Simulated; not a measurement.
## Li started in the widest void in zincblende InP, 65 atoms, charge −1

Method: DFT, PBEsol, PAW, plane waves.

Command:

```sh
dft run in.yaml --threads 8 --pin off --max-ram 118750MiB --runs-dir r --events-out ev --progress --plain --backend cuda --devices 0, --max-vram 170GiB
```

The input less its lattice and atoms:

```yaml
crystal:
  symmetry: { detect: false }
kpoints:
  mp_grid: { grid: [1, 1, 1], shift: [0.25, 0.25, 0.25] }
hamiltonian:
  xc: pbesol
total_charge: -1
scf:
  occupations: { method: fermi_dirac, width: 0.01 }
relax:
  f_tol: 0.03
  max_steps: 80
  escape_saddle: false
  adjacent_minimum: "off"
output:
  forces: true
  eigenvalues: true
  populations: true
  charged_corrections: { epsilon: 12.5 }
```

Start:

```
In P Li
1.0
    11.75602    0.00000    0.00000
     0.00000   11.75602    0.00000
     0.00000    0.00000   11.75602
In P Li
32 32 1
Cartesian
  11.7450 0.0559 0.0057
  11.7554 11.7222 5.8928
  0.0068 5.8962 11.7134
  11.7370 5.9077 5.9161
  5.8378 11.7191 11.7437
  5.8581 11.7300 5.8572
  5.9017 5.8741 0.0037
  5.8620 5.8836 5.8798
  2.9758 2.9638 0.0084
  2.9458 2.9552 5.8892
  2.9459 8.8275 0.0321
  2.9457 8.8281 5.8844
  8.8179 2.9578 0.0249
  8.8211 2.9479 5.8748
  8.8154 8.8031 11.7423
  8.8018 8.8269 5.8591
  2.8944 0.0377 2.9753
  2.9660 0.0094 8.8390
  2.9602 5.8637 2.9231
  2.9065 5.8931 8.8180
  8.8301 0.0011 2.9164
  8.8152 0.0192 8.8295
  8.8423 5.8312 2.8998
  8.8156 5.8665 8.7987
  11.7376 2.9679 2.9670
  11.7537 2.9546 8.8338
  11.7058 8.8162 2.9445
  0.0103 8.8047 8.8261
  5.8450 2.9278 2.8929
  5.8905 2.9270 8.8341
  5.8777 8.8245 2.9356
  5.8606 8.8111 8.8069
  1.4632 1.4711 1.4583
  1.4713 1.4392 7.3273
  1.4294 7.3383 1.4611
  1.4468 7.3377 7.3537
  7.3288 1.4680 1.4492
  7.3609 1.4711 7.3390
  7.3603 7.3940 1.4697
  7.3265 7.3261 7.3483
  4.4138 4.4112 1.4560
  4.4164 4.3960 7.3582
  4.3896 10.2961 1.4615
  4.4035 10.3033 7.3456
  10.2847 4.3991 1.4204
  10.3137 4.4036 7.3342
  10.2984 10.2784 1.4582
  10.2623 10.3032 7.3390
  4.3844 1.4520 4.4391
  4.4049 1.4948 10.2915
  4.3907 7.3339 4.4049
  4.4124 7.3553 10.2751
  10.2728 1.4759 4.4254
  10.2504 1.4713 10.2507
  10.2822 7.3710 4.4368
  10.2874 7.3472 10.2700
  1.4695 4.4041 4.4028
  1.4795 4.4111 10.2964
  1.4575 10.3237 4.3914
  1.4893 10.3067 10.2755
  7.3490 4.4031 4.3905
  7.3543 4.4437 10.2799
  7.3133 10.2992 4.4419
  7.3344 10.2955 10.2690
  4.4089 4.4092 4.3747
```

Steps:

```
 step  energy less the first (eV)  largest force component (eV/Å)
start                       0.000                           1.185
    1                      -0.721                           0.211
    2                      -0.771                           0.038
    3                      -0.773                           0.015
```

A structure on the way, about -0.72 eV from the start:

```
In P Li
1.0
    11.75602    0.00000    0.00000
     0.00000   11.75602    0.00000
     0.00000    0.00000   11.75602
In P Li
32 32 1
Direct
  0.00035 0.00168 0.99954
  0.99820 0.99771 0.50014
  0.99923 0.50050 0.99679
  0.99967 0.50173 0.50072
  0.49773 0.99651 0.99808
  0.49982 0.00007 0.49936
  0.50151 0.50202 0.99889
  0.50634 0.50730 0.50682
  0.25014 0.25036 0.00108
  0.24097 0.24248 0.50966
  0.24949 0.75219 0.00024
  0.24857 0.75056 0.49959
  0.75068 0.25060 0.99966
  0.74811 0.24877 0.49900
  0.74874 0.74996 0.99836
  0.74956 0.75103 0.49849
  0.24712 0.00220 0.25060
  0.24966 0.99968 0.75161
  0.24085 0.50885 0.24108
  0.24877 0.50087 0.74942
  0.75118 0.99938 0.24970
  0.74925 0.00026 0.74939
  0.74909 0.49897 0.24823
  0.75059 0.49889 0.74935
  0.00064 0.25015 0.25099
  0.99931 0.24997 0.75076
  0.99722 0.75090 0.25003
  0.99971 0.75127 0.74982
  0.50790 0.24017 0.24040
  0.50082 0.24900 0.74921
  0.49991 0.75001 0.24880
  0.49855 0.75002 0.75069
  0.12469 0.12776 0.12523
  0.11987 0.12114 0.63006
  0.12032 0.62947 0.12137
  0.12549 0.62668 0.62496
  0.62874 0.11894 0.11899
  0.62421 0.12515 0.62462
  0.62596 0.62568 0.12584
  0.62898 0.62942 0.62823
  0.37639 0.37668 0.12817
  0.37463 0.37555 0.62296
  0.37332 0.87683 0.12816
  0.37480 0.87544 0.62508
  0.87694 0.37553 0.12479
  0.87495 0.37441 0.62369
  0.87451 0.87567 0.12297
  0.87433 0.87424 0.62607
  0.37470 0.12962 0.37521
  0.37548 0.12644 0.87576
  0.37449 0.62285 0.37460
  0.37347 0.62537 0.87608
  0.87585 0.12551 0.37534
  0.87408 0.12520 0.87505
  0.87366 0.62405 0.37421
  0.87456 0.62622 0.87388
  0.12853 0.37663 0.37605
  0.12617 0.37494 0.87538
  0.12463 0.87465 0.37473
  0.12382 0.87576 0.87573
  0.62097 0.37529 0.37432
  0.62532 0.37491 0.87507
  0.62451 0.87611 0.37366
  0.62531 0.87516 0.87406
  0.37460 0.37440 0.37273
```

End:

```xyz
65
Lattice="11.7560 0.0000 0.0000 0.0000 11.7560 0.0000 0.0000 0.0000 11.7560" Properties=species:S:1:pos:R:3 pbc="T T T"
In    0.0004    0.0097    0.0004
In   11.7252   11.7327    5.8564
In   11.7258    5.8624   11.7255
In    0.0057    5.8806    5.8721
In    5.8523   11.7299   11.7259
In    5.8681    0.0140    5.8705
In    5.8699    5.8802    0.0062
In    5.9615    5.9702    5.9641
In    2.9438    2.9528    0.0183
In    2.8256    2.8376    5.9795
In    2.9473    8.8452   11.7337
In    2.9350    8.8055    5.8692
In    8.8351    2.9580   11.7321
In    8.7943    2.9439    5.8681
In    8.8079    8.8169   11.7510
In    8.8232    8.8344    5.8540
In    2.9382    0.0252    2.9458
In    2.9493   11.7375    8.8361
In    2.8229    5.9820    2.8249
In    2.9344    5.8774    8.8001
In    8.8369   11.7358    2.9482
In    8.8076    0.0042    8.8107
In    8.7942    5.8744    2.9368
In    8.8282    5.8569    8.8254
In    0.0153    2.9517    2.9473
In   11.7275    2.9540    8.8350
In   11.7233    8.8405    2.9495
In   11.7509    8.8189    8.8118
In    5.9729    2.8250    2.8219
In    5.8707    2.9434    8.8011
In    5.8688    8.8047    2.9389
In    5.8490    8.8315    8.8259
P     1.4712    1.4824    1.4737
P     1.3995    1.4065    7.4167
P     1.3973    7.4242    1.4009
P     1.4681    7.3565    7.3494
P     7.4177    1.4035    1.3974
P     7.3459    1.4767    7.3481
P     7.3467    7.3562    1.4700
P     7.4016    7.4084    7.4041
P     4.4163    4.4235    1.5214
P     4.4047    4.4129    7.3063
P     4.4061   10.2978    1.4875
P     4.4048   10.2947    7.3356
P    10.2889    4.4158    1.4857
P    10.2872    4.4116    7.3343
P    10.2864   10.2933    1.4592
P    10.2806   10.2900    7.3523
P     4.4119    1.5286    4.4174
P     4.4069    1.4907   10.2911
P     4.4028    7.3086    4.4050
P     4.4027    7.3449   10.2901
P    10.2877    1.4900    4.4088
P    10.2840    1.4688   10.2874
P    10.2827    7.3424    4.4077
P    10.2812    7.3574   10.2824
P     1.5199    4.4243    4.4176
P     1.4811    4.4134   10.2889
P     1.4796   10.2944    4.4073
P     1.4610   10.2950   10.2876
P     7.2968    4.4088    4.4026
P     7.3361    4.4146   10.2891
P     7.3356   10.2963    4.4068
P     7.3482   10.2880   10.2811
Li    4.3870    4.3882    4.3757
```

The calculation finished and met its thresholds.

Time: 4.1 s of wall time on one NVIDIA GB200 with 8 processor threads, on a host shared with other runs; peak host memory 2 GiB.

Q: How much energy did the relaxation gain, and which atom moved most?

A: 0.77 eV in 3 steps, from a start with small random displacements (neighbours that lie too close to an added atom are first pushed off); atom 19 (In) moved 0.21 Å, the median atom 0.04 Å (drift of the whole cell removed).

The run had no spin, and a state with a moment may lie lower. The one k point has no symmetry partners, which can distort the end along one axis.
